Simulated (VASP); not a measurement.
**Mg2Sn in VASP 6.6.1, single-point calculation**

INCAR

```
ISIF = 2
NBANDS = 16
LCHARG = .FALSE.
ENCUT = 520
EDIFF = 1E-7
NELM = 120
ISMEAR = -1
NSW = 0
SIGMA = 0.02
LWAVE = .FALSE.
NELECT = 18.02
PREC = Accurate
LREAL = .FALSE.
GGA = PE
IBRION = -1
LASPH = .TRUE.
```

KPOINTS

```
KPOINTS created by Atomic Simulation Environment
0
Gamma
6 6 6
0 0 0
```

POSCAR

```
Sn Mg
 1.0000000000000000
    -0.0000000000000000    3.3799352820842841    3.3799352820842841
     3.3799352820842841    0.0000000000000000    3.3799352820842841
     3.3799352820842841    3.3799352820842841   -0.0000000000000000
 Sn  Mg
   1   2
Cartesian
  0.0000000000000000 -0.0000000000000000  0.0000000000000000
  1.6899676410421418  1.6899676410421418  1.6899676410421418
  5.0699029231264250  5.0699029231264250  5.0699029231264250
```

The recommended PBE PAW datasets give the neutral cell 18 valence electrons.

Command

```
mpirun -np 1 vasp_std
```

Question: Predict the outcome of this run.

Answer: It converged. Results: pressure 1.3 GPa.

OSZICAR

```
N       E                     dE             d eps       ncg     rms          rms(c)
DAV:   1     0.954767370049E+02    0.95477E+02   -0.83643E+03   512   0.119E+03
DAV:   2     0.215341019713E+00   -0.95261E+02   -0.92465E+02   536   0.293E+02
DAV:   3    -0.740353193527E+01   -0.76189E+01   -0.75723E+01   656   0.752E+01
DAV:   4    -0.760984805054E+01   -0.20632E+00   -0.20628E+00   656   0.132E+01
DAV:   5    -0.761762529184E+01   -0.77772E-02   -0.77769E-02   728   0.232E+00    0.325E+00
DAV:   6    -0.737861143750E+01    0.23901E+00   -0.21568E-01   624   0.192E+00    0.181E+00
DAV:   7    -0.731473371640E+01    0.63878E-01   -0.19531E-01   648   0.262E+00    0.470E-01
DAV:   8    -0.731638372016E+01   -0.16500E-02   -0.16077E-02   656   0.141E+00    0.202E-01
DAV:   9    -0.731666936871E+01   -0.28565E-03   -0.10818E-03   632   0.381E-01    0.404E-02
DAV:  10    -0.731667980419E+01   -0.10435E-04   -0.94877E-05   592   0.593E-02    0.162E-02
DAV:  11    -0.731669505220E+01   -0.15248E-04   -0.47391E-05   544   0.534E-02    0.818E-03
DAV:  12    -0.731669513970E+01   -0.87501E-07   -0.10649E-06   696   0.633E-03    0.935E-03
DAV:  13    -0.731669525133E+01   -0.11163E-06   -0.86488E-07   576   0.102E-02    0.119E-02
DAV:  14    -0.731669521794E+01    0.33385E-07   -0.36482E-07   544   0.273E-03
   1 F= -.73166952E+01 E0= -.73165241E+01  d E =-.342219E-03
```

Standard output (part)

```
POSCAR found type information on POSCAR SnMg
 POSCAR found :  2 types and       3 ions
 LDA part: xc-table for (Slater+PW92), standard interpolation
 POSCAR, INCAR and KPOINTS ok, starting setup
 WAVECAR not read
 entering main loop
 the old and the new charge density differ
    0.325E+00
```

The cell is charged and sits in a uniform background.

On sound settings PBE gives a gap of -0.16 eV on its mesh and a pressure of 0.9 GPa for the intended cell.

Cost: the VASP run behind this (3 atoms in its input) took 22 s on one MPI rank of Intel Xeon Platinum 8488C. The host was shared with other jobs, which can slow a run.
